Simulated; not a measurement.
# ScBi: how the settings move a relaxation

How sensitive is a relaxation of ScBi to its settings? A reference run comes first, then one run with altered input.

Computed with an electronic-structure code (reference: DFT, PBEsol, PAW with the program's default frozen-core files, scalar-relativistic; relaxation of cell and atoms, unless a step's input says otherwise).

## Step 1: The system as given

The structure is cubic, space group Fm-3m (No. 225). The conventional cell has a = 6.024 Å, b = 6.024 Å, c = 6.024 Å, α = 90.00°, β = 90.00°, γ = 90.00°. Sc (site symmetry m-3m) is surrounded by 6 Bi at 3.01 Å. Bi (site symmetry m-3m) is surrounded by 6 Sc at 3.01 Å.

Coordinates:

```cif
data_structure
_symmetry_space_group_name_H-M 'P 1'
_symmetry_Int_Tables_number 1
_cell_length_a 4.2597
_cell_length_b 4.2597
_cell_length_c 4.2597
_cell_angle_alpha 60.000
_cell_angle_beta 60.000
_cell_angle_gamma 60.000
_cell_volume 54.66
loop_
_atom_site_label
_atom_site_type_symbol
_atom_site_fract_x
_atom_site_fract_y
_atom_site_fract_z
_atom_site_occupancy
Sc1 Sc 0.50000 0.50000 0.50000 1
Bi1 Bi 0.00000 0.00000 0.00000 1
```

## Step 2: Reference

Input file input.yaml:

```yaml
crystal:
  lattice:
    - [0.0, 3.0120973178, 3.0120973178]
    - [3.0120973178, 0.0, 3.0120973178]
    - [3.0120973178, 3.0120973178, 0.0]
  atoms:
    - { symbol: Sc, position: [0.5, 0.5, 0.5] }
    - { symbol: Bi, position: [0.0, 0.0, 0.0] }
kpoints:
  mp_grid: { grid: [10, 10, 10] }
scf:
  occupations: { method: fermi_dirac, width: 0.1 }
hamiltonian:
  xc: pbesol
  pseudopotentials: { kind: paw }
relax:
  f_tol: 0.002
  max_steps: 80
  cell: {}
output:
  forces: true
  stress: true
```

Run with:

```
dft run input.yaml --threads 1 --pin off --max-ram 3072MiB --backend cpu --events-out ev --progress --plain --runs-dir out
```

## Step 3: Variant: xc revpbe, ecutrho_ratio 9

Edit input.yaml of step 2 so:

```diff
@@ -13,3 +13,3 @@
 hamiltonian:
-  xc: pbesol
+  xc: revpbe
   pseudopotentials: { kind: paw }
@@ -22 +22,7 @@
   stress: true
+  write_density: true
+  write_potential: true
+  elf: true
+  volumetric_format: npy
+basis:
+  ecutrho_ratio: 9
```

What does the calculation give? Wanted: for each run, ending; energy change; pressure; gap; force.

**Answer**, as computed:

```csv
run,ending,energy change,pressure (GPa),gap (eV),force (eV/Å),cycles,time
reference,converged,-,0.0,0.00,0.00,27,9.7 s
"1: xc revpbe, ecutrho_ratio 9",converged,not comparable,0.0,0.00,0.00,23,11 s
```

Times don't compare one to one where runs were asked for different outputs or read a saved state (see the inputs); cycles may leave out searches for a lower state.

**Reading.** After a change of functional the difference of the totals has no physical meaning; the final volume goes from 52.39 to 56.16 Å³. The numerical grids changed too.

Timing: of two timed runs behind this (inputs of 2 atoms), the shorter took 9.7 s of wall time and the longer 11 s, on one thread of Arm Neoverse V2. For example: PBEsol relaxation, 9.7 s. The hosts were shared, and the program was a development build.
